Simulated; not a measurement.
A relaxed cell of BeH₂ is given with its symmetry left out. The cell was found from a structure generator's guess, not taken from experiment.

These are results of DFT PBE, scalar-relativistic, plane waves, PAW, not measurements. Cutoff 420 eV, Γ-centred mesh, Gaussian smearing, no spin polarisation.

```yaml
crystal:
  lattice:
    - [9.22654, 0.00000, 0.00000]
    - [0.00000, 4.31536, 0.00000]
    - [0.00000, 0.00000, 4.43330]
  atoms:
    - { symbol: Be, position: [0.38237, 0.50000, 0.21554] }
    - { symbol: Be, position: [0.61763, 0.50000, 0.78446] }
    - { symbol: Be, position: [0.88237, 0.50000, 0.78446] }
    - { symbol: Be, position: [0.11763, 0.50000, 0.21554] }
    - { symbol: Be, position: [0.00000, 0.00000, 0.50000] }
    - { symbol: Be, position: [0.50000, 0.00000, 0.50000] }
    - { symbol: H, position: [0.50000, 0.50000, 0.00000] }
    - { symbol: H, position: [0.25000, 0.50000, 0.03691] }
    - { symbol: H, position: [0.38982, 0.23308, 0.39827] }
    - { symbol: H, position: [0.38982, 0.76692, 0.39827] }
    - { symbol: H, position: [0.75000, 0.50000, 0.96309] }
    - { symbol: H, position: [0.61018, 0.23308, 0.60173] }
    - { symbol: H, position: [0.61018, 0.76692, 0.60173] }
    - { symbol: H, position: [0.00000, 0.50000, 0.00000] }
    - { symbol: H, position: [0.88982, 0.23308, 0.60173] }
    - { symbol: H, position: [0.88982, 0.76692, 0.60173] }
    - { symbol: H, position: [0.11018, 0.23308, 0.39827] }
    - { symbol: H, position: [0.11018, 0.76692, 0.39827] }
```

Energies over the elements count from the elements' standard structures at the same level (H₂ as a molecule), with no fitted energy shifts.

(1) Find its symmetry and describe it.

(2) What is its formation energy per atom?

(3) Is it a metal?

(4) From what recipe could a structure generator have reached it?

## Answers

(1) Pmma (No. 51). Conventional cell: a = 9.227 Å, b = 4.315 Å, c = 4.433 Å. Be on a site of symmetry m is surrounded by 4 H at 1.41–1.46 Å; Be on a site of symmetry 2/m has 4 H at 1.50 Å; H on a site of symmetry 2/m is surrounded by 2 Be at 1.45 Å; H on a site of symmetry mm2 has 2 Be at 1.46 Å; 1 more site not described.

(2) +0.130 eV/atom. A positive value: parting into the elements would lower its energy.

(3) No, the gap on the 4×6×6 mesh is 1.59 eV.

(4) One such recipe: 4-connected net, bridging atoms on its edges (Pmma, No. 51). Other recipes can lead to the same cell.

The last run used a 4×6×6 mesh (in the run's order of axes) for its 18-atom cell and Gaussian smearing of 0.02 eV. Kohn–Sham gaps at this level usually fall short of measured ones. With hydrogen, zero-point motion can shift formation energies by some tens of meV/atom. Symmetry constrained the relaxation, so the result can be a saddle point. Another cell of BeH2 relaxed alike, in C222_1, lies 165 meV/atom lower, so this cell isn't the stable form at this level.

Wall times, where recorded: PBE single point (18 atoms), 4.6 s; PBE cell relaxation (3 runs, 12 to 18 atoms), 28 to 93 s each. They ran on one thread of Arm Neoverse V1 or Intel Xeon 6975P-C (Granite Rapids). Launch command: `dft run input.yaml --threads 1 --pin off --max-ram 2560MiB --backend cpu --events-out ev --progress --plain --runs-dir out`. The times give a sense of scale, and aren't a controlled comparison. The hosts were shared, so the times are rough. The program was a development build.
